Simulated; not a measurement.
## An added O started as a split pair with an O atom in spinel ZnAl2O4, 57 atoms, charge −1 (first site at 0.486, 0.486, 0.264 in fractions of the cell)

All numbers come from an electronic-structure code (PAW, plane waves, no spin–orbit coupling) at the single k point (¼, ¼, ¼) without its symmetry partners. The atoms were relaxed with PBEsol in a fixed cell; other functionals are single points on those atoms unless said otherwise. The valence top and gap of the host come from the perfect supercell at Γ, which can miss a band edge that doesn't fold there, HSE06 (atoms relaxed with HSE06) gap 5.97 eV. The charge correction uses an assumed dielectric constant of 8.5.

Cell: a = 8.091 Å, b = 8.091 Å, c = 8.091 Å, α = 90.00°, β = 90.00°, γ = 90.00°.

Nearest atoms after relaxation, from the placed atom (for vacancies from the middle of the vacant sites): Al at 1.78 Å, O at 1.92 Å, Al at 1.95 Å, Zn at 2.01 Å, O at 2.23 Å, Zn at 2.29 Å, O at 2.42 Å, O at 2.44 Å.

Chemical potentials μ are those of reference phases of the elements at zero temperature by the same functional (the usual solids, diamond for C, grey Sn, and the molecules H2, N2, O2, F2, Cl2, Br2 and S8).

| functional | E(defect) − E(host) − Σ nμ + q·E_VBM (eV) | monopole (eV) | alignment (eV) | formation energy at E_F = VBM (eV) | moment (μB) | wall time, shared host |
| --- | --- | --- | --- | --- | --- | --- |
| HSE06 (atoms relaxed with HSE06) | 7.27 | 0.30 | 0.00 | 7.57 | 1.0 | 21 s on NVIDIA GB200 (relaxation) |

(1) How does the monopole term follow by hand for this cubic cell?

HSE06 (atoms relaxed with HSE06) one-electron levels near the gap (the ten most localised at most), from the host's valence top, not corrected for the charge's images:

```tsv
level (eV)	spin	filling	atoms sharing it	element of the atom with most weight
-0.10	up	1.00	15.6	O
0.07	up	1.00	21.0	spread
0.12	up	1.00	24.3	spread
0.16	down	1.00	25.4	spread
0.27	down	1.00	9.3	O
0.57	down	1.00	8.0	O
0.59	up	1.00	7.3	O
0.84	down	1.00	6.2	O
1.71	up	1.00	3.7	O
5.35	down	0.00	3.3	O
```

All elements are taken at their own reference at once; growth conditions shift these energies, within the limits that competing phases set.

One k point and a cell of this size can leave errors of several tenths of an eV in such numbers.

Answers

(1) q²·α·e²/(4πε₀)/(2εL) with the Madelung constant α = 2.837 and e²/4πε₀ = 14.40 eV·Å: 1 × 2.837 × 14.40 / (2 × 8.5 × 8.091) = 0.30 eV.
